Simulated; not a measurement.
# Is this Pd3PtS8 stable against decomposition?

Theory: DFT PBE, scalar-relativistic, plane waves, PAW. All cells share a 420 eV cutoff and Γ-centred k meshes spaced at most about 0.3 Å⁻¹ (2π included). No spin polarisation.

Energies over the elements count from the elements' standard structures at the same level, with no fitted energy shifts.

These are static total energies at zero pressure. Weakly bound directions are ill-defined at this level, which has no dispersion term (Pd3PtS8 P-3m1, PdS2 Pbca, PtS2 P-3m1). These runs have no spin–orbit coupling, which can matter for Pt. The reference form of S is held partly by dispersion forces, which this level lacks.

The competitors are the elements and 9 reference phases of this chemical system (from databases or known types, among them Pd16S7, Pd3S, Pd4S, PdPt, PdPt3, PdS, PdS2, PtS), relaxed at the same level; other known phases may be missing.

The candidate was reached from: Pd and Pt ordered on cadmium iodide sites.

```cif
data_structure
_symmetry_space_group_name_H-M 'P-3m1'
_symmetry_Int_Tables_number 164
_cell_length_a 3.5620
_cell_length_b 3.5620
_cell_length_c 25.0186
_cell_angle_alpha 90.000
_cell_angle_beta 90.000
_cell_angle_gamma 120.000
_cell_volume 274.90
loop_
_atom_site_label
_atom_site_type_symbol
_atom_site_symmetry_multiplicity
_atom_site_Wyckoff_symbol
_atom_site_fract_x
_atom_site_fract_y
_atom_site_fract_z
_atom_site_occupancy
Pd1 Pd 2 c 0.00000 0.00000 0.25174 1
Pd2 Pd 1 b 0.00000 0.00000 0.50000 1
Pt1 Pt 1 a 0.00000 0.00000 0.00000 1
S1 S 2 d 0.33333 0.66667 0.04939 1
S2 S 2 d 0.33333 0.66667 0.30111 1
S3 S 2 d 0.33333 0.66667 0.54938 1
S4 S 2 d 0.33333 0.66667 0.79764 1
```

Question: Where does it stand against these competitors?

Answer: Not stable. Its formation energy is -0.230 eV/atom. The lowest competing mixture at this composition is this:

```json
{"phase": "PdS2", "space group": "Pbca (No. 61)", "source": "Materials Project", "share of atoms": "0.7500", "ΔE_f (eV/atom)": "-0.289"}
{"phase": "PtS2", "space group": "P-3m1 (No. 164)", "source": "COD", "share of atoms": "0.2500", "ΔE_f (eV/atom)": "-0.374"}
```

The mixture lies at -0.310 eV/atom, and the candidate lies 80 meV/atom above it. The candidate matches no cell in the subsets of the Crystallography Open Database and the Materials Project at hand. It is metastable at best. Checks: no imaginary mode on a 2×2×1 q mesh.
